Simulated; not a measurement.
Relaxation: TaAs$_{3}$

The input file (plane waves):

```yaml
crystal:
  lattice:
    - [4.313279, 0.030209, 0.019958]
    - [0.030209, 4.221797, -0.021227]
    - [0.019958, -0.021227, 4.332331]
  atoms:
    - { symbol: As, position: [0.978042, 0.60036, 0.513498] }
    - { symbol: As, position: [0.517403, 0.050681, 0.506304] }
    - { symbol: As, position: [0.549379, 0.536055, 0.982906] }
    - { symbol: Ta, position: [0.981702, 0.984382, 0.03568] }
kpoints:
  mp_grid: { grid: [4, 4, 4], shift: [0.5, 0.0, 0.5] }
magnetization:
  spin_polarized: false
scf:
  occupations: { method: fermi_dirac }
  lower_state_search: "off"
hamiltonian:
  pseudopotentials: { kind: paw }
  xc: r2scan
basis:
  ecutwfc: 500
  fft_grid_basis: typed
relax:
  max_steps: 80
output:
  forces: true
  stress: true
  eigenvalues: true
  bader: true
  populations: true
  elf: true
  write_potential: true
  volumetric_format: npy
  dos:
    e_range: [-12, 8]
    de: 0.05
    projected: { site_lists: { As: [As], Ta: [Ta] } }
checkpoint:
  read: saved_state
```

Launch command:

```bash
dft run input.yaml --threads 2 --pin off --max-ram 4096MiB --backend cpu --events-out ev --progress --plain --runs-dir out
```

Origin of the cell: a cell with some sites substituted, so it need not be a known compound.

The smearing width isn't typed, so it takes its default of 0.1 eV.

The saved state is a converged single point of the same cell.

Steps:

```csv
step,ΔF (meV/atom),max force component (eV/Å),SCF iterations,step was
1,0.0,0.807,6,accepted
2,-69.0,0.345,7,accepted
3,-81.3,0.282,8,accepted
4,-97.5,0.280,6,accepted
5,-138.4,0.726,7,accepted
6,-164.6,1.244,7,accepted
7,-205.5,0.216,6,accepted
8,-216.1,0.127,8,accepted
9,-217.4,0.032,7,accepted
10,-217.5,0.009,6,accepted
```

Before:

Space group P1 (No. 1); the run's cell has a = 4.313 Å, b = 4.222 Å, c = 4.332 Å, α = 90.57°, β = 89.47°, γ = 89.19°. Shortest distances: As–Ta 2.64 Å, As–As 2.73 Å.

The relaxed structure.

Space group P1 (No. 1); the run's cell has a = 4.313 Å, b = 4.222 Å, c = 4.332 Å, α = 90.57°, β = 89.47°, γ = 89.19°. Shortest distances: As–Ta 2.52 Å, As–As 2.56 Å.

```yaml
crystal:
  lattice:
    - [4.31328, 0.03021, 0.01996]
    - [0.03021, 4.22180, -0.02123]
    - [0.01996, -0.02123, 4.33233]
  atoms:
    - { symbol: As, position: [0.06093, 0.67038, 0.60186] }
    - { symbol: As, position: [0.41072, 0.09774, 0.38148] }
    - { symbol: As, position: [0.63515, 0.45124, 0.95237] }
    - { symbol: Ta, position: [0.91973, 0.95211, 0.10268] }
```

```yaml
Free_energy_lowered_by: 217.5 meV/atom
Final_pressure: 12.05 GPa
Relaxation_steps_listed: 10
Gap_on_the_mesh: none (metal)
```

Caveats: no moments, though an odd count or open d shells may carry them; no spin-orbit coupling, though heavy elements are present; the SCF threshold is looser than advised for a stress; the k mesh is coarse if the cell is a metal.

The run took 330 s of wall time on 2 CPU thread(s) of a shared host, from a saved density.
